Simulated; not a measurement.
**fluorite-structured ThS2**

Method: PBE, scalar-relativistic; no spin polarisation; PAW, 420 eV, Γ-centred 6×6×6 mesh, 0.05 eV Gaussian smearing; PAW files: the program's generated set soft_2.

```xyz
3
Lattice="0.0000 3.3378 3.3378 3.3378 0.0000 3.3378 3.3378 3.3378 0.0000" Properties=species:S:1:pos:R:3 pbc="T T T"
Th    0.0000    0.0000    0.0000
S     1.6689    1.6689    1.6689
S     5.0067    5.0067    5.0067
```

This is a trial structure; measured cells of the compound in the Crystallography Open Database are in space group Pnma.

The cell is relaxed to zero pressure at this level.

The cell has space group Fm-3m (read at 0.01 Å). In it the stress is 0.00, 0.00, 0.00, 0.00, 0.00, 0.00 GPa and the largest force component 0.000 eV/Å. Each change below starts from this cell, without further relaxation. Stress is in GPa, positive in compression, in the order xx, yy, zz, yz, xz, xy; energies are counted from the cell above.

Question: What happens when atom 2 (S) is moved by 0.02 Å along y?

Answer: The energy changes by 1.1 meV per cell, and the force on it along the shift is -0.111 eV/Å (−F/u = 5.53 eV/Å²). Stress: 0.01, 0.01, 0.01, 0.00, -0.26, 0.00.
```
atom  Fx (eV/Å)      Fy     Fz
 Th1      0.000   0.062  0.000
  S2      0.000  -0.111  0.000
  S3      0.000   0.048  0.000
```
In a harmonic crystal the energy would rise by −½F·u = ½ × 5.53 × 0.02² eV = 1.1 meV, which matches.

Question: What happens when atom 3 (S) is moved by 0.12 Å along z?

Answer: The energy changes by 39.8 meV per cell, and the force on it along the shift is -0.665 eV/Å (−F/u = 5.54 eV/Å²). Stress: 0.22, 0.22, 0.32, 0.00, 0.00, 1.56.
```
atom  Fx (eV/Å)     Fy      Fz
 Th1      0.000  0.000   0.372
  S2      0.000  0.000   0.293
  S3      0.000  0.000  -0.665
```
In a harmonic crystal the energy would rise by −½F·u = ½ × 5.54 × 0.12² eV = 39.9 meV, which matches.

Question: A single strain component, atoms carried along, gave the stress -0.91, -0.91, -3.26, 0.00, 0.00, 0.00. Which component, and about how large?

Answer: An engineering strain of 2 % in zz; the energy changes by 15.3 meV per cell.

Question: A single strain component, atoms carried along, gave the stress 0.05, 0.04, 0.05, 0.00, -0.76, 0.00. Which component, and about how large?

Answer: An engineering strain of 2 % in xz; the energy changes by 3.5 meV per cell.

Question: All atoms and the cell are disturbed at random:
```xyz
3
Lattice="0.0120 3.3529 3.3904 3.4204 0.0161 3.3863 3.3916 3.3200 0.0449" Properties=species:S:1:pos:R:3 pbc="T T T"
Th   -0.0486    0.0003    0.0381
S     1.7405    1.7004    1.6048
S     5.1321    4.9882    5.1787
```
Give the energy change, the stress and the forces.

Answer: 117.8 meV per cell; stress -2.64, -0.08, -1.17, -0.91, -1.36, 2.10 GPa.
```
atom  Fx (eV/Å)      Fy      Fz
 Th1      0.476   0.171  -0.389
  S2     -0.445  -0.451   0.851
  S3     -0.030   0.280  -0.462
```

Question: All atoms and the cell are disturbed at random:
```
CELL_PARAMETERS angstrom
0.01556 3.29680 3.28589
3.39545 0.00722 3.29422
3.37896 3.28863 0.02372
ATOMIC_POSITIONS crystal
Th 0.02556 0.94328 0.00541
S 0.23188 0.25111 0.28016
S 0.74256 0.80561 0.71443
```
Give the energy change, the stress and the forces.

Answer: 469.1 meV per cell; stress 2.48, 6.58, 7.13, -1.73, -1.68, 1.86 GPa.
| atom | Fx (eV/Å) | Fy | Fz |
| --- | --- | --- | --- |
| Th1 | 1.307 | -0.655 | 0.694 |
| S2 | -1.183 | -0.154 | 0.239 |
| S3 | -0.125 | 0.809 | -0.933 |

These numbers lack spin–orbit coupling.

Run times: 7 timed runs behind this (PBE single point; inputs of 3 atoms) needed 0.8 to 8.1 s of wall time each (median 2.2 s), on 2 threads of Intel Xeon 6975P-C (Granite Rapids). Launch command: `dft run input.yaml --threads 2 --pin off --max-ram 3072MiB --backend cpu --events-out ev --progress --plain --runs-dir out`. The hosts were shared with other jobs. The program was a development build.
